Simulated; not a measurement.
Molecular dynamics on a 2×2×2 supercell (16 atoms) of AgI (rocksalt), relaxed with r2SCAN. Forces come from r2SCAN in a PAW code: constant energy and volume (NVE), velocities drawn at 450 K, steps of 3 fs. Computed, non-magnetic; the trajectory is short and the cell small, so nothing here is a converged average. The structure comes from a prototype and may be hypothetical.

```yaml
crystal:
  lattice:
    - [0.0, 6.1251069814, 6.1251069814]
    - [6.1251069814, 0.0, 6.1251069814]
    - [6.1251069814, 6.1251069814, 0.0]
  atoms:
    - { symbol: Ag, position: [0.0, 0.0, 0.0] }
    - { symbol: I, position: [0.25, 0.25, 0.25] }
    - { symbol: Ag, position: [0.0, 0.0, 0.5] }
    - { symbol: I, position: [0.25, 0.25, 0.75] }
    - { symbol: Ag, position: [0.0, 0.5, 0.0] }
    - { symbol: I, position: [0.25, 0.75, 0.25] }
    - { symbol: Ag, position: [0.0, 0.5, 0.5] }
    - { symbol: I, position: [0.25, 0.75, 0.75] }
    - { symbol: Ag, position: [0.5, 0.0, 0.0] }
    - { symbol: I, position: [0.75, 0.25, 0.25] }
    - { symbol: Ag, position: [0.5, 0.0, 0.5] }
    - { symbol: I, position: [0.75, 0.25, 0.75] }
    - { symbol: Ag, position: [0.5, 0.5, 0.0] }
    - { symbol: I, position: [0.75, 0.75, 0.25] }
    - { symbol: Ag, position: [0.5, 0.5, 0.5] }
    - { symbol: I, position: [0.75, 0.75, 0.75] }
kpoints:
  mp_grid: { grid: [2, 2, 2] }
hamiltonian:
  xc: r2scan
scf:
  occupations: { method: fermi_dirac, width: 0.039 }
md:
  ensemble: nve
  temperature: 450
  timestep: 3.0
  n_steps: 20
  initial_velocities: maxwell_boltzmann
  seed: 721
```

Run as `dft run input.yaml --threads 4 --pin off --max-ram 3686MiB --backend cpu --events-out ev --progress --plain --runs-dir out`. Wall time 7.4 min on 4 threads of Arm Neoverse V1, with other jobs on the host, load about 0.9 per core; peak host memory 3 GiB.

Question: How do temperature and energy develop?

Answer: The temperature goes from 450 K to 273 K in 60 fs. The atoms start on their lattice sites with kinetic energy alone, so much of it first passes into potential energy. The conserved energy stays within 0.01 meV an atom. By the last step the atoms have moved 0.17 Å in the root mean square, the drift of the whole cell taken out, 0.28 Å at most.
```csv
step,t (fs),T (K),free energy F from step 0 (meV/atom),kinetic energy (meV/atom),largest force (eV/Å)
0,0,450,0.0,54.5,0.00
1,3,449,0.1,54.5,0.03
2,6,448,0.3,54.3,0.06
3,9,445,0.6,53.9,0.09
4,12,441,1.1,53.5,0.12
5,15,436,1.7,52.9,0.15
6,18,431,2.4,52.2,0.18
7,21,424,3.2,51.3,0.21
8,24,416,4.1,50.4,0.24
9,27,407,5.2,49.3,0.28
10,30,398,6.3,48.2,0.31
11,33,387,7.6,46.9,0.34
12,36,376,8.9,45.6,0.37
13,39,365,10.3,44.2,0.41
14,42,352,11.8,42.7,0.44
15,45,340,13.4,41.2,0.47
16,48,327,15.0,39.6,0.50
17,51,313,16.6,38.0,0.53
18,54,300,18.2,36.3,0.56
19,57,286,19.8,34.7,0.59
20,60,273,21.5,33.1,0.62
```

Positions (Å) and forces (eV/Å) at step 20:
```
Ag  -0.065   0.094   0.083     0.142  -0.118  -0.200
I    3.089   3.126   3.189    -0.297  -0.009  -0.023
Ag   3.017   2.979   0.163     0.161   0.126  -0.043
I    6.087   6.112   3.009     0.579   0.222  -0.014
Ag   3.193  -0.223   3.190    -0.257   0.161  -0.236
I    6.170   3.147   6.154     0.028  -0.491  -0.120
Ag   5.982   3.057   2.971     0.184  -0.086   0.046
I    9.088   6.161   6.058     0.181  -0.206   0.250
Ag  -0.113   3.151   3.001     0.133  -0.105   0.192
I    3.116   6.261   6.040    -0.043  -0.197   0.182
Ag   3.292   6.127   3.073    -0.439  -0.043   0.017
I    6.097   9.307   6.174    -0.051  -0.030  -0.258
Ag   3.150   2.951   6.134    -0.149   0.206   0.020
I    6.000   6.104   9.178     0.394   0.200   0.086
Ag   6.259   5.943   6.017    -0.359   0.475   0.105
I    9.173   9.141   9.084    -0.206  -0.106  -0.004
```
